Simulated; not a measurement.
# NaTaSe2: a bulk modulus from differences

The cell was found from a structure generator's guess, not taken from experiment.

The calculation used an electronic-structure code, DFT PBE, scalar-relativistic, plane waves, PAW. The final run on the 8-atom cell used 420 eV, a Γ-centred 12×12×4 mesh, 0.02 eV smearing and no spin polarisation.

```
Na Ta Se
1.0
     3.55128    0.00000    0.00000
    -1.77564    3.07549    0.00000
     0.00000    0.00000   15.07139
Na Ta Se
2 2 4
Direct
  0.00000 0.00000 0.00000
  0.00000 0.00000 0.50000
  0.00000 0.00000 0.25000
  0.00000 0.00000 0.75000
  0.33333 0.66667 0.14061
  0.66667 0.33333 0.64060
  0.33333 0.66667 0.35940
  0.66667 0.33333 0.85940
```

The cell was set to several volumes, with shape and atoms relaxed at each where symmetry leaves them free. Pressure is positive in compression, and energies count from the lowest row.

```csv
row,V (Å³/atom),P (GPa),ΔE (meV/atom),gap on mesh (eV)
1,18.107,11.26,76.7,0.66
2,18.724,7.69,40.5,0.62
3,19.342,?,?,?
4,19.959,2.14,4.0,0.52
5,20.576,0.01,0.0,0.47
6,21.193,-1.77,3.5,0.42
7,21.811,-3.24,13.3,0.34
8,22.634,-4.83,34.2,0.23
```

Question: Find B = −V·ΔP/ΔV from rows 4 and 6 and from rows 1 and 2, and from the two its slope B′ and its value B0 at zero pressure.

Answer: Rows 4 and 6 give −(19.959 + 21.193)/2 × (-1.77 − (2.14))/(21.193 − 19.959) = 65.2 GPa at a mean pressure of 0.19 GPa. Rows 1 and 2 give −(18.107 + 18.724)/2 × (7.69 − (11.26))/(18.724 − 18.107) = 106.6 GPa at a mean pressure of 9.47 GPa. So B′ = (106.6 − 65.2)/(9.47 − (0.19)) = 4.46 and B0 = 65.2 − 4.46 × (0.19) = 64.4 GPa. A third-order Birch–Murnaghan fit to all the energies gives B0 = 64.4 GPa and B′ = 4.9.

Question: Estimate the pressure and energy of row 3.

Answer: From row 5, V0 = 20.576 × (1 + (0.01)/64.4) = 20.579 Å³/atom. Murnaghan's form P = (B0/B′)·[(V0/V)^B′ − 1] gives (64.4/4.46) × [(20.579/19.342)^4.46 − 1] = 4.60 GPa; the computed pressure is 4.67 GPa, so the estimate is off by -0.07 GPa. The work of compression from row 4, with the mean of the two pressures, gives ΔE = 4.0 + (4.60 + 2.14)/2 × (19.959 − 19.342)/160.2 × 1000 = 17.0 meV/atom (1 eV/Å³ = 160.2 GPa); the computed value is 16.9 meV/atom.

Question: Fit the gap against pressure through the other rows and estimate it at the computed pressure of row 3.

Answer: Over the 7 rows the mean pressure is 1.6086 GPa and the mean gap is 0.466 eV. The sums of products of deviations are S_xx = 209.4 and S_xy = 5.117, so the slope is 5.117/209.4 = 0.02444 (r = 0.95, rms misfit 0.04 eV). At 4.67 GPa the line gives 0.466 + (0.02444) × (4.67 − 1.6086) = 0.54 eV. The computed value is 0.57 eV, so the line is off by -0.03 eV, less than the largest miss among the fitted rows (0.08 eV). The rows follow a line poorly: the gap bends, or the lowest transition changes along the series.

These runs have no spin–orbit coupling, which can matter for Ta. Kohn–Sham gaps at this level usually fall short of measured ones. All volumes keep the k mesh of the relaxed cell. A later test with randomly moved atoms came back to the same energy, though modes that don't fit the test's cell weren't probed.

Wall time of the runs with 8 atoms in the input, where recorded: PBE cell relaxation, 19 s; PBE fixed-volume relaxation (7 runs), 29 to 44 s each. They ran on 4 threads of Intel Xeon Platinum 8259CL (Skylake/Cascade Lake). Launch command: `dft run input.yaml --threads 4 --pin off --max-ram 8192MiB --backend cpu --events-out ev --progress --plain --runs-dir out`. The times give a sense of scale, and aren't a controlled comparison. The hosts were shared, so the times are rough. The program was a development build.
